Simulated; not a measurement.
Level of theory: DFT PBE, scalar-relativistic, plane waves, PAW. All cells share a 420 eV cutoff and Γ-centred k meshes spaced at most about 0.3 Å⁻¹ (about 0.25 or finer for metals, 2π included). Spin is collinear.

These are static total energies at zero pressure.

Compare these two cells of Mg₃NiS₄, each relaxed at this level.

A. (parallel moments up to 1.3 μB)

```cif
data_structure
_symmetry_space_group_name_H-M 'I-42m'
_symmetry_Int_Tables_number 121
_cell_length_a 5.5918
_cell_length_b 5.5918
_cell_length_c 11.1372
_cell_angle_alpha 90.000
_cell_angle_beta 90.000
_cell_angle_gamma 90.000
_cell_volume 348.24
loop_
_atom_site_label
_atom_site_type_symbol
_atom_site_symmetry_multiplicity
_atom_site_Wyckoff_symbol
_atom_site_fract_x
_atom_site_fract_y
_atom_site_fract_z
_atom_site_occupancy
Mg1 Mg 4 d 0.00000 0.50000 0.25000 1
Mg2 Mg 2 a 0.00000 0.00000 0.00000 1
Ni1 Ni 2 b 0.50000 0.50000 0.00000 1
S1 S 8 i 0.26351 0.73649 0.11913 1
```

B. (parallel moments up to 1.3 μB)

```cif
data_structure
_symmetry_space_group_name_H-M 'P-43m'
_symmetry_Int_Tables_number 215
_cell_length_a 5.5811
_cell_length_b 5.5811
_cell_length_c 5.5811
_cell_angle_alpha 90.000
_cell_angle_beta 90.000
_cell_angle_gamma 90.000
_cell_volume 173.84
loop_
_atom_site_label
_atom_site_type_symbol
_atom_site_symmetry_multiplicity
_atom_site_Wyckoff_symbol
_atom_site_fract_x
_atom_site_fract_y
_atom_site_fract_z
_atom_site_occupancy
Mg1 Mg 3 d 0.50000 0.00000 0.00000 1
Ni1 Ni 1 b 0.50000 0.50000 0.50000 1
S1 S 4 e 0.73827 0.26173 0.73827 1
```

Question: Which would you expect to be lower, and how large is the difference?

Answer: They are level within the accuracy (3 meV/atom apart, with B the lower in these runs). A has Mg and Ni ordered on zinc blende sites, space group I-42m (No. 121), 21.8 Å³/atom and no gap on its mesh; B has Mg and Ni ordered on zinc blende sites, space group P-43m (No. 215), 21.7 Å³/atom and no gap. In A, Mg on a site of symmetry -4 has 4 S at 2.46 Å; Ni has 4 S at 2.29 Å; around S lie 1 Ni at 2.29 Å and 3 Mg at 2.46–2.47 Å; 1 more site not described. In B, Mg is surrounded by 4 S at 2.46 Å; Ni is surrounded by 4 S at 2.30 Å; S has 1 Ni at 2.30 Å and 3 Mg at 2.46 Å. Both come from invented guesses. The lowest form computed isn't among them: it has Mg and Ni ordered on rock salt sites, space group P4/mmm (No. 123), 16.7 Å³/atom and lies 38 meV/atom below the best shown.

The k mesh leaves some 4 meV/atom of noise in the energy of each metallic cell. No Hubbard U is applied to the 3d shell of Ni. Another magnetic order may lie lower. Cells relaxed within their symmetry can be saddle points. Some structure types and database cells were kept out of the candidates from the start, so a known form may be missing.
